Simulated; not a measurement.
**Fe, dhcp: geometry optimisation**

All numbers below come from DFT, RPBE, plane waves (420 eV) with PAW, scalar-relativistic. The PAW files were generated under PBE, with cores re-solved for the functional.

k-point mesh 14×14×4, Fermi-Dirac smearing 0.1 eV, no spin polarisation. Cell and atoms relax.

Starting structure:

```
Fe
1.0
     2.55376    0.00000    0.00000
    -1.27688    2.21162    0.00000
     0.00000    0.00000    8.34057
Fe
4
Direct
  0.00000 0.00000 0.00000
  0.00000 0.00000 0.50000
  0.33333 0.66667 0.25000
  0.66667 0.33333 0.75000
```

What cell does the relaxation end in?

P6_3/mmc with a = 2.468 Å, c = 7.946 Å (c/a = 3.219); 10.48 Å³ per atom against 11.78 at the start (-11.0 %).

How much energy does the relaxation gain?

108.1 meV per atom.

Spin polarisation is off here; a magnetic state may lie lower.

The RPBE relaxation behind this (4 atoms in its input) took 40 s of wall time on 2 threads of Intel Xeon Platinum 8175M (Skylake/Cascade Lake). The host was shared with other jobs. The program was a development build.
